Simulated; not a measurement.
System: LaN (rock salt type), 2 atoms in the cell.

Computed with a development build, PBE, all-electron LAPW, point nucleus.

k-mesh 8×8×8 Γ-centred; Fermi–Dirac smearing of 0.1 eV; no spin polarisation; no spin–orbit coupling.

```
La N
1.0
     0.00000    2.66000    2.66000
     2.66000    0.00000    2.66000
     2.66000    2.66000    0.00000
La N
1 1
Direct
  0.00000 0.00000 0.00000
  0.50000 0.50000 0.50000
```

What pressure does the calculation give?

The pressure is -0.71 GPa, so at these settings the cell is stretched and would shrink.

The k-mesh is modest, so these values aren't fully converged in k.
